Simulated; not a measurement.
**Convergence study of YGe2Pd2**

Which SCF settings change the result for YGe2Pd2, and which only the effort? The default run comes first. We look at YGe2Pd2: a generated cell with substituted elements and displaced atoms (not relaxed), with 5 atoms per cell.

Computed with an electronic-structure code (DFT PBE, PAW, plane waves, scalar-relativistic, unless a step's input says otherwise).

**1. The system as given**

The structure is triclinic, space group P1 (No. 1). Conventional cell: a = 4.192 Å, b = 4.365 Å, c = 5.692 Å, α = 111.31°, β = 111.55°, γ = 90.15°. Y (site symmetry 1) has 3 Pd at 2.77 to 3.09 Å and 4 Ge at 2.83 to 2.93 Å as nearest neighbours. Around Pd (site symmetry 1) lie 2 Ge at 2.12 to 2.28 Å. Pd (site symmetry 1) is surrounded by 1 Ge at 2.00 Å. Ge (site symmetry 1) is surrounded by 2 Pd at 2.00 to 2.28 Å. Ge (site symmetry 1) has 2 Pd at 2.12 to 2.31 Å as nearest neighbours.

As a file:

```cif
data_structure
_symmetry_space_group_name_H-M 'P 1'
_symmetry_Int_Tables_number 1
_cell_length_a 4.1920
_cell_length_b 4.3654
_cell_length_c 5.7741
_cell_angle_alpha 66.685
_cell_angle_beta 68.782
_cell_angle_gamma 90.153
_cell_volume 89.13
loop_
_atom_site_label
_atom_site_type_symbol
_atom_site_fract_x
_atom_site_fract_y
_atom_site_fract_z
_atom_site_occupancy
Y1 Y 0.94532 0.93486 0.01367 1
Pd1 Pd 0.74182 0.25041 0.51483 1
Pd2 Pd 0.31503 0.77858 0.45551 1
Ge1 Ge 0.32387 0.45596 0.28639 1
Ge2 Ge 0.57515 0.72356 0.75801 1
```

In tables a label like Ge5 counts atoms in the order of input.yaml; a structure file may count by element.

After the default run come: iteration limit 8; Fermi–Dirac smearing, width 0.3 eV; Fermi–Dirac width 0.0005 eV, no switch to direct minimisation; cutoff 350 eV; linear mixing, β 0.7, Kerker; Broyden, β 0.7, preconditioner Kerker; Methfessel–Paxton smearing, width 0.05 eV; Anderson, β 0.8, history 8, no preconditioner.

The search for lower states is off throughout, and inputs that name a mixer don't switch to direct minimisation unless they say so. Spin polarisation is off.

**2. Default SCF settings**

Input file input.yaml:

```yaml
crystal:
  lattice:
    - [-0.005698, 4.192001, 0.000145]
    - [4.365114, -0.005698, -0.046879]
    - [2.235633, 2.092978, -4.895012]
  atoms:
    - { symbol: "Y", position: [0.945319, 0.934861, 0.013668] }
    - { symbol: Pd, position: [0.74182, 0.250412, 0.51483] }
    - { symbol: Pd, position: [0.315031, 0.778582, 0.455509] }
    - { symbol: Ge, position: [0.323866, 0.455956, 0.286387] }
    - { symbol: Ge, position: [0.575148, 0.723562, 0.758012] }
hamiltonian:
  xc: pbe
  pseudopotentials: { kind: paw }
basis:
  ecutwfc: 420
kpoints:
  mp_grid: { grid: [6, 6, 5] }
scf:
  occupations: { method: fermi_dirac, width: 0.05 }
  lower_state_search: "off"
output:
  forces: true
  stress: true
```

Started as:

```sh
dft run input.yaml --threads 2 --pin off --max-ram 5120MiB --backend cpu --events-out ev --progress --plain --runs-dir out
```

What it wrote:

```text
Engine: dft, aarch64-unknown-linux-gnu
Pseudopotentials: kind: paw
Pseudopotential: Y, paw, valence charge 11, recommended cutoff 420 eV (normal), Y.paw
Pseudopotential: Pd, paw, valence charge 18, recommended cutoff 420 eV (normal), Pd.paw
Pseudopotential: Ge, paw, valence charge 14, recommended cutoff 420 eV (normal), Ge.paw
Functional definition: PBE
  parameter kappa = 0.804
  parameter beta = 0.06672455060314922
  exchange = pbe_x(kappa = kappa, mu = beta*pi^2/3)
  correlation = pbe_c(beta = beta)
Crystal: 5 atoms, lattice volume = 89.133 Å³
Basis set: ecut = 420 eV, 1731 PW (Γ), exchange–correlation on 60×60×80 points (8 copies of the dense FFT grid, shifted against one another)
Bands: 43, of which v1, the nominal top of the filled ones, is band 38 counted from 1 (37 counted from 0)
Symmetry: 1 space group operations
Space group: P1 (ITA 1), of the structure as read, at distance tolerance 4.5e-5 Å
k-points: 92 of 180 (time reversal used)
Non-local potential: Y, projectors of the file, l = 0: 3, l = 1: 2, l = 2: 2, l = 3: 1
Non-local potential: Pd, projectors of the file, l = 0: 2, l = 1: 2, l = 2: 2, l = 3: 1
Non-local potential: Ge, projectors of the file, l = 0: 2, l = 1: 2, l = 2: 3, l = 3: 1
PAW form: soft (Blöchl's): semilocal exchange-correlation on the pseudo side does not see the compensation charge
PAW one-centre angular grid: Y, 590 points (default); XC on 64 Gauss nodes
PAW one-centre angular grid: Pd, 590 points (default); XC on 64 Gauss nodes
PAW one-centre angular grid: Ge, 590 points (default); XC on 64 Gauss nodes
Initial density: superposition of atomic densities (neutral atoms: chi_scale 0, normalization atom), corrected by the library's trained network
Initial wavefunctions: pseudopotential atomic-orbital guess
Functional: x = pbe(κ = 0.804, μ = 0.2195149727645171), c = pbe(β = 0.06672455060314922)
SCF iter   1: F=—  HF=-26384.584592 eV  |F-HF|=—  |Δ(HF+E_count)|=         —  Δρ=3.09e-3  dr2=4.48e-3  ethr=1.77e-3  ⟨swp⟩=6.0  Hψ=14186  notcnv=0
preconditioner: auto → Kerker (q_TF=auto, 2.651 Å⁻¹)  [metal: Δε(μ)=0.008 eV  Ē_g=15.869 eV  σ=0.050 eV  W_gap=0.04  n_scr=32 (ndim 8)  ℏωp=29.7 eV  f_vac=0.000  D(μ)=1.99/eV (n_scr^D=10)]
SCF iter   2: F=—  HF=-26384.585347 eV  |F-HF|=—  |Δ(HF+E_count)|=   7.55e-4  Δρ=1.75e-3  dr2=1.65e-3  ethr=5.97e-6  ⟨swp⟩=2.7  Hψ=7491  notcnv=0
SCF iter   3: F=—  HF=-26384.585471 eV  |F-HF|=—  |Δ(HF+E_count)|=   1.23e-4  Δρ=5.17e-4  dr2=2.82e-4  ethr=2.20e-6  ⟨swp⟩=2.0  Hψ=6558  notcnv=0
SCF iter   4: F=—  HF=-26384.585413 eV  |F-HF|=—  |Δ(HF+E_count)|=   5.77e-5  Δρ=1.92e-4  dr2=2.93e-5  ethr=3.76e-7  ⟨swp⟩=2.0  Hψ=6561  notcnv=0
SCF iter   5: F=—  HF=-26384.585426 eV  |F-HF|=—  |Δ(HF+E_count)|=   1.30e-5  Δρ=7.98e-5  dr2=6.63e-6  ethr=3.91e-8  ⟨swp⟩=2.0  Hψ=5362  notcnv=0
SCF iter   6: F=—  HF=-26384.585425 eV  |F-HF|=—  |Δ(HF+E_count)|=   9.70e-7  Δρ=3.02e-5  dr2=8.92e-7  ethr=8.84e-9  ⟨swp⟩=2.0  Hψ=7110  notcnv=0
SCF iter   7: F=—  HF=-26384.585425 eV  |F-HF|=—  |Δ(HF+E_count)|=   5.78e-8  Δρ=1.16e-5  dr2=1.41e-7  ethr=1.19e-9  ⟨swp⟩=2.0  Hψ=6555  notcnv=0
SCF iter   8: F=-26384.585425 eV  HF=-26384.585425 eV  |F-HF|=2.31e-8  |Δ(HF+E_count)|=   1.91e-8  Δρ=4.95e-6  dr2=3.09e-8  ethr=1.33e-10  ⟨swp⟩=4.0  Hψ=12731  notcnv=0
SCF 1 converged in 8 iterations: F = -26384.585425 eV  dr2 = 3.09e-8
SCF converged after 8 iterations
Free energy (F): -26384.585425 eV
Harris-Foulkes:  -26384.585425 eV  (|F-HF|=2.31e-8)
Internal energy: -26384.568849 eV  (E = F + TS)
E sigma→0 (E₀):  -26384.577137 eV
Entropy (-TS):   -0.016576 eV (-3.315 meV/atom)
Fermi energy:    15.196388 eV
--- Per-component energies (eV) ---
  E_band       = -663.515564
  E_kinetic    = 1576.223656
  E_local      = -10253.533584  (includes V_loc(G=0)·N_el)
  E_nonlocal   = 1322.816576
  E_hartree    = 4397.816798
  E_xc         = -670.863634
  E_vxc        = -763.737254  (∫ρ·V_xc dr)
  E_paw        = -14367.599745  (= ΣΔE_a)
  E_vpaw       = -1340.929362  (= ΣTr[D̂ρ^β])
  E_aug_tail   = 0.000979  (compensation charges beyond the density's cutoff)
  E_ewald      = -8389.429896
  E_smearing   = -0.016576  (= −TS)
  E_closure    = 0.000000  (closes the sum)
  Σ components = -26384.585425   (vs F -26384.585425, Δ=0.00e0)
--- Forces (eV/Å), atoms counted from 1 ---
  atom   1  Y      2.07426679     0.83129334     0.89969355
  atom   2  Pd     3.83094228    -1.02375622     1.51532749
  atom   3  Pd     7.96585675    -1.05403827    -3.78417913
  atom   4  Ge    -8.64046246    -0.13994331     4.54848934
  atom   5  Ge    -5.23065113     1.38644880    -3.17941096
  max |Σ_I F_I| component: 7.97e-5 eV/Å
--- Stress (GPa, compression-positive) ---
       40.548447       8.392648      -2.070144
        8.392648      21.451140      -0.796104
       -2.070144      -0.796104      24.080376
  P = ⅓ Tr σ = 28.6933 GPa (286.933 kbar)
```

Wall time 19 s (2 threads of Arm Neoverse V1, shared host); peak memory 0.51 GiB.

With the default settings (MSR1 mixing, preconditioner Kerker) the run converges in 8 iterations, with no gap on the k-mesh.

**3. Iteration limit 8**

Changes to input.yaml since step 2:

```diff
@@ -21,2 +21,3 @@
   lower_state_search: "off"
+  max_iter: 8
 output:
```

Started as:

```sh
dft run input.yaml --threads 2 --pin off --max-ram 5120MiB --backend cpu --events-out ev --progress --plain --runs-dir out
```

What it wrote:

```text
[... 26 lines as in an earlier run ...]
SCF iter   1: F=—  HF=-26384.584592 eV  |F-HF|=—  |Δ(HF+E_count)|=         —  Δρ=3.09e-3  dr2=4.48e-3  ethr=1.77e-3  ⟨swp⟩=6.0  Hψ=14186  notcnv=0
preconditioner: auto → Kerker (q_TF=auto, 2.651 Å⁻¹)  [metal: Δε(μ)=0.008 eV  Ē_g=15.869 eV  σ=0.050 eV  W_gap=0.04  n_scr=32 (ndim 8)  ℏωp=29.7 eV  f_vac=0.000  D(μ)=1.99/eV (n_scr^D=10)]
SCF iter   2: F=—  HF=-26384.585347 eV  |F-HF|=—  |Δ(HF+E_count)|=   7.55e-4  Δρ=1.75e-3  dr2=1.65e-3  ethr=5.97e-6  ⟨swp⟩=2.7  Hψ=7491  notcnv=0
SCF iter   3: F=—  HF=-26384.585471 eV  |F-HF|=—  |Δ(HF+E_count)|=   1.23e-4  Δρ=5.17e-4  dr2=2.82e-4  ethr=2.20e-6  ⟨swp⟩=2.0  Hψ=6558  notcnv=0
SCF iter   4: F=—  HF=-26384.585413 eV  |F-HF|=—  |Δ(HF+E_count)|=   5.77e-5  Δρ=1.92e-4  dr2=2.93e-5  ethr=3.76e-7  ⟨swp⟩=2.0  Hψ=6561  notcnv=0
SCF iter   5: F=—  HF=-26384.585426 eV  |F-HF|=—  |Δ(HF+E_count)|=   1.30e-5  Δρ=7.98e-5  dr2=6.63e-6  ethr=3.91e-8  ⟨swp⟩=2.0  Hψ=5362  notcnv=0
SCF iter   6: F=—  HF=-26384.585425 eV  |F-HF|=—  |Δ(HF+E_count)|=   9.69e-7  Δρ=3.02e-5  dr2=8.92e-7  ethr=8.84e-9  ⟨swp⟩=1.0  Hψ=11434  notcnv=0
SCF iter   7: F=—  HF=-26384.585425 eV  |F-HF|=—  |Δ(HF+E_count)|=   5.81e-8  Δρ=1.16e-5  dr2=1.41e-7  ethr=1.19e-9  ⟨swp⟩=1.0  Hψ=10879  notcnv=0
SCF iter   8: F=-26384.585425 eV  HF=-26384.585425 eV  |F-HF|=2.30e-8  |Δ(HF+E_count)|=   1.89e-8  Δρ=4.95e-6  dr2=3.08e-8  ethr=1.33e-10  ⟨swp⟩=4.0  Hψ=12718  notcnv=0
SCF 1 converged in 8 iterations: F = -26384.585425 eV  dr2 = 3.08e-8
SCF converged after 8 iterations
Free energy (F): -26384.585425 eV
Harris-Foulkes:  -26384.585425 eV  (|F-HF|=2.30e-8)
Internal energy: -26384.568849 eV  (E = F + TS)
E sigma→0 (E₀):  -26384.577137 eV
Entropy (-TS):   -0.016576 eV (-3.315 meV/atom)
Fermi energy:    15.196388 eV
[... 27 lines left out: energy terms, forces, stress ...]
```

It took 21 s on 2 threads of Arm Neoverse V1, shared host; peak memory 0.51 GiB.

The count stays at 8. Against the default run: the same free energy.

**4. Fermi–Dirac smearing, width 0.3 eV**

Changes to input.yaml since step 3:

```diff
@@ -19,5 +19,5 @@
 scf:
-  occupations: { method: fermi_dirac, width: 0.05 }
+  occupations: { method: fermi_dirac, width: 0.3 }
   lower_state_search: "off"
-  max_iter: 8
+  max_iter: 80
 output:
```

Started as:

```sh
dft run input.yaml --threads 2 --pin off --max-ram 5120MiB --backend cpu --events-out ev --progress --plain --runs-dir out
```

What it wrote:

```text
band count auto-derived: 46 (N_el = 75.0; filled up to band 38; 43 by the electrons, moments and atoms)
[... 12 lines as in an earlier run ...]
Bands: 46, of which v1, the nominal top of the filled ones, is band 38 counted from 1 (37 counted from 0)
[... 13 lines as in an earlier run ...]
SCF iter   1: F=—  HF=-26384.904535 eV  |F-HF|=—  |Δ(HF+E_count)|=         —  Δρ=3.06e-3  dr2=5.75e-3  ethr=1.77e-3  ⟨swp⟩=5.0  Hψ=14458  notcnv=0
preconditioner: auto → Kerker (q_TF=auto, 2.651 Å⁻¹)  [metal: Δε(μ)=0.017 eV  Ē_g=16.862 eV  σ=0.300 eV  W_gap=0.01  n_scr=32 (ndim 8)  ℏωp=29.7 eV  f_vac=0.000  D(μ)=2.25/eV (n_scr^D=14)]
SCF iter   2: F=—  HF=-26384.904941 eV  |F-HF|=—  |Δ(HF+E_count)|=   4.06e-4  Δρ=1.66e-3  dr2=1.62e-3  ethr=7.67e-6  ⟨swp⟩=2.7  Hψ=8020  notcnv=0
SCF iter   3: F=—  HF=-26384.905052 eV  |F-HF|=—  |Δ(HF+E_count)|=   1.11e-4  Δρ=6.20e-4  dr2=3.87e-4  ethr=2.15e-6  ⟨swp⟩=3.0  Hψ=7829  notcnv=0
SCF iter   4: F=—  HF=-26384.905016 eV  |F-HF|=—  |Δ(HF+E_count)|=   3.61e-5  Δρ=1.90e-4  dr2=3.80e-5  ethr=5.17e-7  ⟨swp⟩=2.0  Hψ=6882  notcnv=0
SCF iter   5: F=—  HF=-26384.905030 eV  |F-HF|=—  |Δ(HF+E_count)|=   1.40e-5  Δρ=1.01e-4  dr2=1.21e-5  ethr=5.06e-8  ⟨swp⟩=2.0  Hψ=5403  notcnv=0
SCF iter   6: F=—  HF=-26384.905029 eV  |F-HF|=—  |Δ(HF+E_count)|=   1.42e-6  Δρ=3.65e-5  dr2=1.56e-6  ethr=1.61e-8  ⟨swp⟩=2.0  Hψ=5407  notcnv=0
SCF iter   7: F=—  HF=-26384.905029 eV  |F-HF|=—  |Δ(HF+E_count)|=   4.78e-8  Δρ=1.25e-5  dr2=2.33e-7  ethr=2.08e-9  ⟨swp⟩=2.2  Hψ=5788  notcnv=0
SCF iter   8: F=-26384.905029 eV  HF=-26384.905029 eV  |F-HF|=4.33e-8  |Δ(HF+E_count)|=   8.81e-9  Δρ=6.16e-6  dr2=4.38e-8  ethr=1.33e-10  ⟨swp⟩=4.0  Hψ=13995  notcnv=0
SCF 1 converged in 8 iterations: F = -26384.905029 eV  dr2 = 4.38e-8
SCF converged after 8 iterations
Free energy (F): -26384.905029 eV
Harris-Foulkes:  -26384.905029 eV  (|F-HF|=4.33e-8)
Internal energy: -26384.238213 eV  (E = F + TS)
E sigma→0 (E₀):  -26384.571621 eV
Entropy (-TS):   -0.666815 eV (-133.363 meV/atom)
Fermi energy:    15.243303 eV
--- Per-component energies (eV) ---
  E_band       = -663.592840
  E_kinetic    = 1576.442585
  E_local      = -10253.125300  (includes V_loc(G=0)·N_el)
  E_nonlocal   = 1322.891993
  E_hartree    = 4397.358211
  E_xc         = -670.844487
  E_vxc        = -763.713831  (∫ρ·V_xc dr)
  E_paw        = -14367.532298  (= ΣΔE_a)
  E_vpaw       = -1340.787270  (= ΣTr[D̂ρ^β])
  E_aug_tail   = 0.000979  (compensation charges beyond the density's cutoff)
  E_ewald      = -8389.429896
  E_smearing   = -0.666815  (= −TS)
  E_closure    = 0.000000  (closes the sum)
  Σ components = -26384.905029   (vs F -26384.905029, Δ=0.00e0)
--- Forces (eV/Å), atoms counted from 1 ---
  atom   1  Y      2.01125998     0.84942368     0.91470926
  atom   2  Pd     3.86131692    -1.01908233     1.52006319
  atom   3  Pd     8.00071472    -1.06423067    -3.76116891
  atom   4  Ge    -8.65435948    -0.14047153     4.54736981
  atom   5  Ge    -5.21897316     1.37433888    -3.22097256
  max |Σ_I F_I| component: 4.10e-5 eV/Å
--- Stress (GPa, compression-positive) ---
       40.950752       8.418280      -1.947535
        8.418280      21.582437      -0.753722
       -1.947535      -0.753722      24.823677
  P = ⅓ Tr σ = 29.1190 GPa (291.190 kbar)
```

Run time: 19 s. Hardware: 2 threads of Arm Neoverse V1, shared host; peak memory 0.53 GiB.

The count stays at 8. Against the default run: free energy shifted by -63.9 meV/atom, zero-width estimate shifted by +1.1 meV/atom, forces change by up to 0.067 eV/Å, pressure 29.1 GPa against 28.7.

**5. Fermi–Dirac width 0.0005 eV, no switch to direct minimisation**

Changes to input.yaml since step 4:

```diff
@@ -19,5 +19,7 @@
 scf:
-  occupations: { method: fermi_dirac, width: 0.3 }
+  occupations: { method: fermi_dirac, width: 0.0005 }
   lower_state_search: "off"
+  algorithm: density_mixing
   max_iter: 80
+  mixing: {}
 output:
```

Started as:

```sh
dft run input.yaml --threads 2 --pin off --max-ram 5120MiB --backend cpu --events-out ev --progress --plain --runs-dir out
```

What it wrote:

```text
[... 26 lines as in an earlier run ...]
SCF iter   1: F=—  HF=-26384.576225 eV  |F-HF|=—  |Δ(HF+E_count)|=         —  Δρ=3.13e-3  dr2=4.70e-3  ethr=1.77e-3  ⟨swp⟩=6.2  Hψ=14311  notcnv=0
preconditioner: auto → Resta (q_TF=auto, 2.651 Å⁻¹)  ε∞=4.5  [insulator: Δε(μ)=0.008 eV  Ē_g=15.869 eV  σ=0.001 eV  W_gap=1.00  n_scr=32 (ndim 8)  ℏωp=29.7 eV  f_vac=0.000  D(μ)=0.04/eV (n_scr^D=0)  ε∞_Penn≈4.5]
SCF iter   2: F=—  HF=-26384.576839 eV  |F-HF|=—  |Δ(HF+E_count)|=   6.14e-4  Δρ=1.67e-3  dr2=1.42e-3  ethr=6.27e-6  ⟨swp⟩=2.0  Hψ=7719  notcnv=0  defer=101
SCF iter   3: F=—  HF=-26384.576990 eV  |F-HF|=—  |Δ(HF+E_count)|=   1.50e-4  Δρ=2.88e-4  dr2=5.10e-5  ethr=1.90e-6  ⟨swp⟩=2.3  Hψ=6913  notcnv=0  defer=101
SCF iter   4: F=—  HF=-26384.576974 eV  |F-HF|=—  |Δ(HF+E_count)|=   1.60e-5  Δρ=1.21e-4  dr2=1.06e-5  ethr=6.80e-8  ⟨swp⟩=2.0  Hψ=6885  notcnv=0  defer=101
SCF iter   5: F=—  HF=-26384.576974 eV  |F-HF|=—  |Δ(HF+E_count)|=   8.97e-7  Δρ=3.12e-5  dr2=7.93e-7  ethr=1.41e-8  ⟨swp⟩=2.0  Hψ=6882  notcnv=0  defer=101
SCF iter   6: F=-26384.576975 eV  HF=-26384.576975 eV  |F-HF|=4.29e-10  |Δ(HF+E_count)|=   1.13e-7  Δρ=1.06e-5  dr2=7.72e-8  ethr=1.33e-10  ⟨swp⟩=4.0  Hψ=13850  notcnv=0
SCF 1 converged in 6 iterations: F = -26384.576975 eV  dr2 = 7.72e-8
SCF converged after 6 iterations
Free energy (F): -26384.576975 eV
Harris-Foulkes:  -26384.576975 eV  (|F-HF|=4.29e-10)
Internal energy: -26384.576966 eV  (E = F + TS)
E sigma→0 (E₀):  -26384.576970 eV
Entropy (-TS):   -0.000008 eV (-0.002 meV/atom)
Fermi energy:    15.200507 eV
--- Per-component energies (eV) ---
  E_band       = -663.422159
  E_kinetic    = 1576.228704
  E_local      = -10253.652802  (includes V_loc(G=0)·N_el)
  E_nonlocal   = 1322.820328
  E_hartree    = 4397.933649
  E_xc         = -670.869491
  E_vxc        = -763.744721  (∫ρ·V_xc dr)
  E_paw        = -14367.608437  (= ΣΔE_a)
  E_vpaw       = -1340.943011  (= ΣTr[D̂ρ^β])
  E_aug_tail   = 0.000979  (compensation charges beyond the density's cutoff)
  E_ewald      = -8389.429896
  E_smearing   = -0.000008  (= −TS)
  E_closure    = -0.000000  (closes the sum)
  Σ components = -26384.576975   (vs F -26384.576975, Δ=0.00e0)
--- Forces (eV/Å), atoms counted from 1 ---
  atom   1  Y      2.07308812     0.81663303     0.88205692
  atom   2  Pd     3.83431542    -1.01035549     1.51960974
  atom   3  Pd     7.96499833    -1.06160683    -3.78803905
  atom   4  Ge    -8.63781325    -0.14101818     4.55387222
  atom   5  Ge    -5.23427474     1.39630778    -3.16766330
  max |Σ_I F_I| component: 3.14e-4 eV/Å
--- Stress (GPa, compression-positive) ---
       40.603054       8.321851      -2.026152
        8.321849      21.398950      -0.684126
       -2.026153      -0.684126      24.122663
  P = ⅓ Tr σ = 28.7082 GPa (287.082 kbar)
```

Run time: 16 s. Hardware: 2 threads of Arm Neoverse V1, shared host; peak memory 0.51 GiB.

It takes 6 iterations (default 8). Against the default run: free energy shifted by +1.7 meV/atom, zero-width estimate unchanged, forces change by up to 0.023 eV/Å.

**6. Cutoff 350 eV**

Changes to input.yaml since step 5:

```diff
@@ -15,3 +15,3 @@
 basis:
-  ecutwfc: 420
+  ecutwfc: 350
 kpoints:
@@ -19,7 +19,5 @@
 scf:
-  occupations: { method: fermi_dirac, width: 0.0005 }
+  occupations: { method: fermi_dirac, width: 0.05 }
   lower_state_search: "off"
-  algorithm: density_mixing
   max_iter: 80
-  mixing: {}
 output:
```

Started as:

```sh
dft run input.yaml --threads 2 --pin off --max-ram 5120MiB --backend cpu --events-out ev --progress --plain --runs-dir out
```

What it wrote:

```text
Warning: basis.ecutwfc = 350 eV is below the records' recommended 420 eV, and the density's cutoff is lower with it unless basis.ecutrho_ratio is high enough to keep the records' density cutoff: compare with a run at a higher cutoff
[... 11 lines as in an earlier run ...]
Basis set: ecut = 350 eV, 1341 PW (Γ), exchange–correlation on 54×54×72 points (8 copies of the dense FFT grid, shifted against one another)
[... 14 lines as in an earlier run ...]
SCF iter   1: F=—  HF=-26384.542465 eV  |F-HF|=—  |Δ(HF+E_count)|=         —  Δρ=3.15e-3  dr2=4.50e-3  ethr=1.77e-3  ⟨swp⟩=6.0  Hψ=14032  notcnv=0
preconditioner: auto → Kerker (q_TF=auto, 2.651 Å⁻¹)  [metal: Δε(μ)=0.008 eV  Ē_g=15.869 eV  σ=0.050 eV  W_gap=0.04  n_scr=32 (ndim 8)  ℏωp=29.7 eV  f_vac=0.000  D(μ)=1.99/eV (n_scr^D=10)]
SCF iter   2: F=—  HF=-26384.543214 eV  |F-HF|=—  |Δ(HF+E_count)|=   7.48e-4  Δρ=1.79e-3  dr2=1.74e-3  ethr=5.99e-6  ⟨swp⟩=2.5  Hψ=7934  notcnv=0
SCF iter   3: F=—  HF=-26384.543369 eV  |F-HF|=—  |Δ(HF+E_count)|=   1.55e-4  Δρ=5.46e-4  dr2=3.08e-4  ethr=2.31e-6  ⟨swp⟩=2.0  Hψ=5457  notcnv=0
SCF iter   4: F=—  HF=-26384.543321 eV  |F-HF|=—  |Δ(HF+E_count)|=   4.80e-5  Δρ=1.91e-4  dr2=3.09e-5  ethr=4.10e-7  ⟨swp⟩=2.0  Hψ=6679  notcnv=0
SCF iter   5: F=—  HF=-26384.543296 eV  |F-HF|=—  |Δ(HF+E_count)|=   2.45e-5  Δρ=6.36e-5  dr2=4.51e-6  ethr=4.12e-8  ⟨swp⟩=2.0  Hψ=5356  notcnv=0
SCF iter   6: F=—  HF=-26384.543296 eV  |F-HF|=—  |Δ(HF+E_count)|=   2.85e-7  Δρ=2.88e-5  dr2=8.43e-7  ethr=6.01e-9  ⟨swp⟩=2.0  Hψ=7170  notcnv=0
SCF iter   7: F=—  HF=-26384.543296 eV  |F-HF|=—  |Δ(HF+E_count)|=   9.04e-8  Δρ=1.10e-5  dr2=1.20e-7  ethr=1.12e-9  ⟨swp⟩=2.0  Hψ=6101  notcnv=0
SCF iter   8: F=-26384.543296 eV  HF=-26384.543296 eV  |F-HF|=3.59e-9  |Δ(HF+E_count)|=   4.50e-9  Δρ=3.00e-6  dr2=1.27e-8  ethr=1.33e-10  ⟨swp⟩=4.0  Hψ=12670  notcnv=0
SCF 1 converged in 8 iterations: F = -26384.543296 eV  dr2 = 1.27e-8
SCF converged after 8 iterations
Free energy (F): -26384.543296 eV
Harris-Foulkes:  -26384.543296 eV  (|F-HF|=3.59e-9)
Internal energy: -26384.526722 eV  (E = F + TS)
E sigma→0 (E₀):  -26384.535009 eV
Entropy (-TS):   -0.016573 eV (-3.315 meV/atom)
Fermi energy:    15.195739 eV
--- Per-component energies (eV) ---
  E_band       = -664.095969
  E_kinetic    = 1576.893613
  E_local      = -10253.855013  (includes V_loc(G=0)·N_el)
  E_nonlocal   = 1322.898526
  E_hartree    = 4398.061211
  E_xc         = -670.992805
  E_vxc        = -763.906461  (∫ρ·V_xc dr)
  E_paw        = -14368.108008  (= ΣΔE_a)
  E_vpaw       = -1342.253833  (= ΣTr[D̂ρ^β])
  E_aug_tail   = 0.005650  (compensation charges beyond the density's cutoff)
  E_ewald      = -8389.429896
  E_smearing   = -0.016573  (= −TS)
  E_closure    = 0.000000  (closes the sum)
  Σ components = -26384.543296   (vs F -26384.543296, Δ=0.00e0)
--- Forces (eV/Å), atoms counted from 1 ---
  atom   1  Y      2.07413599     0.83131505     0.89953152
  atom   2  Pd     3.83277834    -1.02417832     1.51407655
  atom   3  Pd     7.98016060    -1.05266506    -3.78937429
  atom   4  Ge    -8.65432581    -0.14316029     4.55539500
  atom   5  Ge    -5.23272443     1.38867072    -3.17973088
  max |Σ_I F_I| component: 1.02e-4 eV/Å
--- Stress (GPa, compression-positive) ---
       40.606238       8.404147      -2.086509
        8.404147      21.474648      -0.807328
       -2.086509      -0.807328      24.111014
  P = ⅓ Tr σ = 28.7306 GPa (287.306 kbar)
```

Run time: 13 s. Hardware: 2 threads of Arm Neoverse V1, shared host; peak memory 0.46 GiB.

The count stays at 8. Against the default run: free energy shifted by +8.4 meV/atom, forces change by up to 0.016 eV/Å.

Such a setting isn't fit for results; the run shows only what it costs.

[end of part 1 of 2]
